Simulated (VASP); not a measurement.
# La2O3 in VASP: relaxation of the atoms with PBEsol

Aim: the relaxation of the atoms of La2O3 with PBEsol.

Program: VASP 6.6.1. These are calculated values, not measurements. Logs are shortened: lines on timing, memory, paths and dates and some standing lists are left out, and cuts for length are marked.

### 1 The structure

The cell holds a slab with vacuum, 15 atoms: a = 3.895 Å, b = 3.895 Å, c = 30.424 Å, α = 90.00°, β = 90.00°, γ = 120.00°.

The cell was built by a generator and needn't be a form met in nature.

### 2 Relaxation of the atoms, PBEsol

INCAR

```
ALGO = Normal
DIPOL = 0.5 0.5 0.500
EDIFF = 1E-6
EDIFFG = -0.01
ENCUT = 520
GGA = PS
IBRION = 2
IDIPOL = 3
ISIF = 2
ISMEAR = 0
KPAR = 4
LASPH = True
LCHARG = False
LDIPOL = True
LREAL = False
LWAVE = False
NELM = 120
NSW = 90
PREC = Accurate
SIGMA = 0.03
```

KPOINTS

```
k-points
0
Gamma
  8 8 1
```

POSCAR

```
La2O3
1.0
    3.8945689300      0.0000000000      0.0000000000
   -1.9472844600      3.3727956500      0.0000000000
    0.0000000000      0.0000000000     30.4237548400
O La
9 6
Direct
    0.3333330000      0.6666670000      0.2300833700
    0.0000000000      0.0000000000      0.3007995300
    0.6666670000      0.3333330000      0.3715157000
    0.3333330000      0.6666670000      0.4292838300
    0.0000000000      0.0000000000      0.5000000000
    0.6666670000      0.3333330000      0.5707161700
    0.3333330000      0.6666670000      0.6284843000
    0.0000000000      0.0000000000      0.6992004700
    0.6666670000      0.3333330000      0.7699166300
    0.6666670000      0.3333330000      0.2519954200
    0.3333330000      0.6666670000      0.3496036500
    0.6666670000      0.3333330000      0.4511958900
    0.3333330000      0.6666670000      0.5488041100
    0.6666670000      0.3333330000      0.6503963500
    0.3333330000      0.6666670000      0.7480045800
```

Potentials or basis: VASP PAW PBE potentials, release 64 (O, La).

The run is started by

```console
$ cat potpaw_PBE.64/O/POTCAR potpaw_PBE.64/La/POTCAR > POTCAR
$ mpirun -np 4 vasp_std > vasp.out
```

OUTCAR:

```text
EDIFF = 1E-6
   EDIFFG = -0.01
   ENCUT = 520
   GGA = PS
   IBRION = 2
   ISIF = 2
   ISMEAR = 0
   LASPH = True
   LREAL = False
   NELM = 120
   NSW = 90
   PREC = Accurate

 ion  position               nearest neighbor table
   1  0.333  0.667  0.230-  10 2.35  10 2.35  10 2.35
   2  0.000  0.000  0.301-  10 2.69  11 2.69  10 2.69  10 2.69  11 2.69  11 2.69
   3  0.667  0.333  0.372-  11 2.35  11 2.35  11 2.35  12 2.42
   4  0.333  0.667  0.429-  12 2.35  12 2.35  12 2.35  11 2.42
   5  0.000  0.000  0.500-  12 2.69  13 2.69  12 2.69  13 2.69  12 2.69  13 2.69
   6  0.667  0.333  0.571-  13 2.35  13 2.35  13 2.35  14 2.42
   7  0.333  0.667  0.628-  14 2.35  14 2.35  14 2.35  13 2.42
   8  0.000  0.000  0.699-  15 2.69  14 2.69  15 2.69  15 2.69  14 2.69  14 2.69
   9  0.667  0.333  0.770-  15 2.35  15 2.35  15 2.35
  10  0.667  0.333  0.252-   1 2.35   1 2.35   1 2.35   2 2.69   2 2.69   2 2.69
  11  0.333  0.667  0.350-   3 2.35   3 2.35   3 2.35   4 2.42   2 2.69   2 2.69   2 2.69
  12  0.667  0.333  0.451-   4 2.35   4 2.35   4 2.35   3 2.42   5 2.69   5 2.69   5 2.69
  13  0.333  0.667  0.549-   6 2.35   6 2.35   6 2.35   7 2.42   5 2.69   5 2.69   5 2.69
  14  0.667  0.333  0.650-   7 2.35   7 2.35   7 2.35   6 2.42   8 2.69   8 2.69   8 2.69
  15  0.333  0.667  0.748-   9 2.35   9 2.35   9 2.35   8 2.69   8 2.69   8 2.69

  LATTYP: Found a hexagonal cell.
 ALAT       =     3.8945689300
 C/A-ratio  =     7.8118414096

  Lattice vectors:

 A1 = (   3.8945689300,   0.0000000000,   0.0000000000)
 A2 = (  -1.9472844600,   3.3727956500,   0.0000000000)
 A3 = (   0.0000000000,   0.0000000000,  30.4237548400)

Analysis of symmetry for initial positions (statically):
=====================================================================
 Subroutine PRICEL returns:
 Original cell was already a primitive cell.

 Routine SETGRP: Setting up the symmetry group for a
 hexagonal supercell.

 Subroutine GETGRP returns: Found 12 space group operations
 (whereof 12 operations were pure point group operations)
 out of a pool of 24 trial point group operations.

The static configuration has the point symmetry D_3d.

Analysis of symmetry for dynamics (positions and initial velocities):
=====================================================================
 Subroutine PRICEL returns:
 Original cell was already a primitive cell.

 Routine SETGRP: Setting up the symmetry group for a
 hexagonal supercell.

 Subroutine GETGRP returns: Found 12 space group operations
 (whereof 12 operations were pure point group operations)
 out of a pool of 24 trial point group operations.

The dynamic configuration has the point symmetry D_3d.

 Subroutine INISYM returns: Found 12 space group operations
 (whereof 12 operations are pure point group operations),
 and found     1 'primitive' translations

----------------------------------------------------------------------------------------

                                     Primitive cell

  volume of cell :     399.6338

  direct lattice vectors                    reciprocal lattice vectors
     3.894568930  0.000000000  0.000000000     0.256767827  0.148244973  0.000000000
    -1.947284460  3.372795650  0.000000000     0.000000000  0.296489946  0.000000000
     0.000000000  0.000000000 30.423754840     0.000000000  0.000000000  0.032869053

  length of vectors
     3.894568930  3.894568945 30.423754840     0.296489947  0.296489946  0.032869053

  position of ions in fractional coordinates (direct lattice)
     0.333333000  0.666667000  0.230083370
     0.000000000  0.000000000  0.300799530
     0.666667000  0.333333000  0.371515700
     0.333333000  0.666667000  0.429283830
     0.000000000  0.000000000  0.500000000
     0.666667000  0.333333000  0.570716170
     0.333333000  0.666667000  0.628484300
     0.000000000  0.000000000  0.699200470
     0.666667000  0.333333000  0.769916630
     0.666667000  0.333333000  0.251995420
     0.333333000  0.666667000  0.349603650
     0.666667000  0.333333000  0.451195890
     0.333333000  0.666667000  0.548804110
[... 66 lines left out ...]
   NGXF,Y,Z  is equivalent  to a cutoff of  25.61, 25.61, 26.23 a.u.
 SYSTEM =  unknown system
   PREC   = accura    normal or accurate (medium, high low for compatibility)
   ISTART =      0    job   : 0-new  1-cont  2-samecut
   ICHARG =      2    charge: 1-file 2-atom 10-const
   ISPIN  =      1    spin polarized calculation?
   LNONCOLLINEAR =      F non collinear calculations
   LSORBIT =      F    spin-orbit coupling
   LASPH  =      T    aspherical Exc in radial PAW
   ENCUT  =  520.0 eV  38.22 Ry    6.18 a.u.   7.24  7.24 56.57*2*pi/ulx,y,z
   NELM   =    120;   NELMIN=  2; NELMDL= -5     # of ELM steps
   EDIFF  = 0.1E-05   stopping-criterion for ELM
   LREAL  =      F    real-space projection
   EDIFFG = -.1E-01   stopping-criterion for IOM
   NSW    =     90    number of steps for IOM
   IBRION =      2    ionic relax: 0-MD 1-quasi-New 2-CG
   NFREE  =      1    steps in history (QN), initial steepest desc. (CG)
   ISIF   =      2    stress and relaxation
   ISYM   =      2    0-nonsym 1-usesym 2-fastsym
   POTIM  = 0.5000    time-step for ionic-motion
   TEBEG  =    0.0;   TEEND  =   0.0 temperature during run
   PSTRESS=    0.0 pullay stress
   NELECT =     120.0000    total number of electrons
   NUPDOWN=      -1.0000    fix difference up-down
   EMIN   =  10.00;   EMAX   =-10.00  energy-range for DOS
   EFERMI =   0.00;   METHOD = LEGACY
   ISMEAR =     0;   SIGMA  =   0.03  broadening in eV -4-tet -1-fermi 0-gaus
   EFERMI_NEDOS =   21; number of points for ismear=-14 and -15
   IALGO  =     38    algorithm
   IMIX   =      4    mixing-type and parameters
     AMIX     =   0.40;   BMIX     =  1.00
     AMIX_MAG =   1.60;   BMIX_MAG =  1.00
  volume/ion in A,a.u.               =      26.64       179.79
  Fermi-wavevector in a.u.,A,eV,Ry     =   1.096262  2.071635 16.351361  1.201791
  Thomas-Fermi vector in A             =   2.232601
   LORBIT       =      0    0 simple, 1 ext, 2 COOP (PROOUT), +10 PAW based schemes
   GGA     = PS    functional components
   LHFCALC =     F    Hartree Fock is set to
   AEXX    =    0.0000 exact exchange contribution
   IVDW    =     0    specifies the selected vdW correction
   LEPSILON=     F    determine dielectric tensor
   LRPA    =     F    only Hartree local field effects (RPA)
 conjugate gradient relaxation of ions
 non-spin polarized calculation
 Gauss-broadening in eV      SIGMA  =   0.03
  energy-cutoff  :      520.00
  volume of cell :      399.63
 maximum number of plane-waves:     10823
 NGX is ok and might be reduce to    30
   NGX = 15   NGY = 15   NGZ =113

--------------------------------------- Ionic step        1  -------------------------------------------

 number of electron     119.9999959 magnetization

 Free energy of the ion-electron system (eV)
  ---------------------------------------------------
  ext. energy  EPLUGINS =         0.00000000
  ---------------------------------------------------
  free energy    TOTEN  =      -129.86132659 eV

  energy without entropy =     -129.86132659  energy(sigma->0) =     -129.86132659

------------------------ aborting loop because EDIFF is reached ----------------------------------------

  FORCE on cell =-STRESS in cart. coord.  units (eV):
  Direction    XX          YY          ZZ          XY          YZ          ZX
  --------------------------------------------------------------------------------------
  -------------------------------------------------------------------------------------
  Total       -5.0485405     -5.0485405     -0.7016674     -0.0000000      0.0000000     -0.0000000
  in kB      -20.2401715    -20.2401717     -2.8130640     -0.0000000      0.0000000     -0.0000000
  external PRESSURE =     -14.4311357 kB  Pullay stress =       0.0000000 kB
[... 128 lines left out ...]
  FREE ENERGIE OF THE ION-ELECTRON SYSTEM (eV)
  ---------------------------------------------------
  free  energy   TOTEN  =      -129.8814433238 eV

  energy  without entropy=     -129.8814433238  energy(sigma->0) =     -129.88144332

[... ionic steps 4 to 13 ...]

--------------------------------------- Ionic step       14  -------------------------------------------

 number of electron     119.9999979 magnetization

 dipolmoment           0.000000      0.000000     -0.000000 electrons x Angstroem

------------------------ aborting loop because EDIFF is reached ----------------------------------------

  FORCE on cell =-STRESS in cart. coord.  units (eV):
  Direction    XX          YY          ZZ          XY          YZ          ZX
  --------------------------------------------------------------------------------------
  -------------------------------------------------------------------------------------
  Total       -4.2417053     -4.2417054     -0.4960879     -0.0000000      0.0000000     -0.0000000
  in kB      -17.0054778    -17.0054780     -1.9888727     -0.0000000      0.0000000     -0.0000000
  external PRESSURE =     -11.9999428 kB  Pullay stress =       0.0000000 kB
[... 85 lines left out ...]
--------------------------------------- Ionic step       16  -------------------------------------------

 number of electron     119.9999977 magnetization

 dipolmoment           0.000000      0.000000      0.000000 electrons x Angstroem

 Free energy of the ion-electron system (eV)
  ---------------------------------------------------
  ext. energy  EPLUGINS =         0.00000000
  ---------------------------------------------------
  free energy    TOTEN  =      -129.88399133 eV

  energy without entropy =     -129.88399133  energy(sigma->0) =     -129.88399133

 E-fermi :   1.5552     XC(G=0):  -6.8893

 val. band max:        1.4078896915   @ k =   0.2500   0.2500   0.0000
 cond. band min:       5.3550082409   @ k =   0.5000  -0.0000   0.0000
 fundamental gap:      3.9471185494
 Fermi energy:         1.5552014641

 k-point     1 :       0.0000    0.0000    0.0000
  band No.  band energies     occupation
      1     -28.3867      2.00000
      2     -28.3864      2.00000
      3     -28.2037      2.00000
      4     -28.1349      2.00000
      5     -28.0325      2.00000
      6     -27.9786      2.00000
[... 739 lines left out ...]
     71       6.5405      0.00000
     72       6.5429      0.00000

------------------------ aborting loop because EDIFF is reached ----------------------------------------

 vacuum level on the upper side and lower side of the slab       (xc-potential included)        -0.005        -0.005

  FORCE on cell =-STRESS in cart. coord.  units (eV):
  Direction    XX          YY          ZZ          XY          YZ          ZX
  --------------------------------------------------------------------------------------
  -------------------------------------------------------------------------------------
  Total       -4.2409286     -4.2409287     -0.4551883     -0.0000000      0.0000000     -0.0000000
  in kB      -17.0023640    -17.0023642     -1.8249014     -0.0000000      0.0000000     -0.0000000
  external PRESSURE =     -11.9432098 kB  Pullay stress =       0.0000000 kB
[... 30 lines left out ...]
  FREE ENERGIE OF THE ION-ELECTRON SYSTEM (eV)
  ---------------------------------------------------
  free  energy   TOTEN  =      -129.8839913287 eV

  energy  without entropy=     -129.8839913287  energy(sigma->0) =     -129.88399133

 reached required accuracy - stopping structural energy minimisation

 vacuum level on the upper side and lower side of the slab         6.958         6.958
```

It took 21 min on 4 MPI ranks of Intel Xeon 6975P-C (Granite Rapids), shared host; peak memory 0.71 GiB.

What came out:

```
Free energy                  : -129.8840 eV
Energy gained by relaxing    : 1.5 meV/atom
Ionic steps                  : 16
Largest force after relaxing : 0.009 eV/Å
Band gap on the k mesh       : 3.95 eV, indirect (least direct gap 4.00 eV)
```

Forces in eV/Å, atoms in the order of the input:
```
O    0.000  0.000  0.004
O    0.000  0.000 -0.004
O    0.000  0.000  0.009
O    0.000  0.000  0.009
O    0.000  0.000  0.000
O    0.000  0.000 -0.009
O    0.000  0.000 -0.009
O    0.000  0.000  0.004
O    0.000  0.000 -0.004
La   0.000  0.000  0.004
La   0.000  0.000 -0.005
La   0.000  0.000  0.004
La   0.000  0.000 -0.004
La   0.000  0.000  0.005
La   0.000  0.000 -0.004
```

The path:
| step | energy change (eV) | largest force (eV/Å) | pressure (GPa) |
| --- | --- | --- | --- |
| 1 | 0.0000 | 0.4336 | -1.44 |
| 2 | -0.0194 | 0.1186 | -1.32 |
| 3 | -0.0201 | 0.0649 | -1.29 |
| 4 | -0.0210 | 0.0449 | -1.29 |
| 5 | -0.0214 | 0.0655 | -1.29 |
| 6 | -0.0219 | 0.0297 | -1.27 |
| 7 | -0.0219 | 0.0330 | -1.26 |
| 8 | -0.0220 | 0.0388 | -1.26 |
| 9 | -0.0223 | 0.0343 | -1.23 |
| 10 | -0.0223 | 0.0394 | -1.22 |
| 11 | -0.0223 | 0.0503 | -1.21 |
| 12 | -0.0225 | 0.0230 | -1.21 |
| 13 | -0.0225 | 0.0208 | -1.21 |
| 14 | -0.0226 | 0.0138 | -1.20 |
| 15 | -0.0226 | 0.0169 | -1.20 |
| 16 | -0.0227 | 0.0093 | -1.19 |

Final structure:
```xyz
15
Lattice="3.8946 0.0000 0.0000 -1.9473 3.3728 0.0000 0.0000 0.0000 30.4238" Properties=species:S:1:pos:R:3 pbc="T T T"
O     0.0000    2.2485    7.0459
O     0.0000    0.0000    9.1537
O     1.9473    1.1243   11.2913
O     0.0000    2.2485   13.0558
O     0.0000    0.0000   15.2119
O     1.9473    1.1243   17.3680
O     0.0000    2.2485   19.1325
O    -1.9473    3.3728   21.2700
O     1.9473    1.1243   23.3779
La    1.9473    1.1243    7.6551
La    0.0000    2.2485   10.6297
La    1.9473    1.1243   13.7180
La    0.0000    2.2485   16.7057
La    1.9473    1.1243   19.7941
La    0.0000    2.2485   22.7687
```

Levels at points of the mesh, in eV from the valence-band top:
```csv
k point,band 56,band 57,band 58,band 59,band 60,band 61,band 62,band 63,band 64,band 65
"(0.00, 0.00, 0.00)",-0.29,-0.29,-0.27,-0.27,-0.24,4.23,4.26,4.43,4.57,4.63
"(0.50, 0.00, 0.00)",-0.30,-0.26,-0.26,-0.25,-0.06,3.95,4.15,4.37,4.78,4.84
```

Caveat: the PAW data sets were made with another functional, which shifts forces and pressure a little; spin-orbit coupling is left out, which moves the levels of the heavy elements.
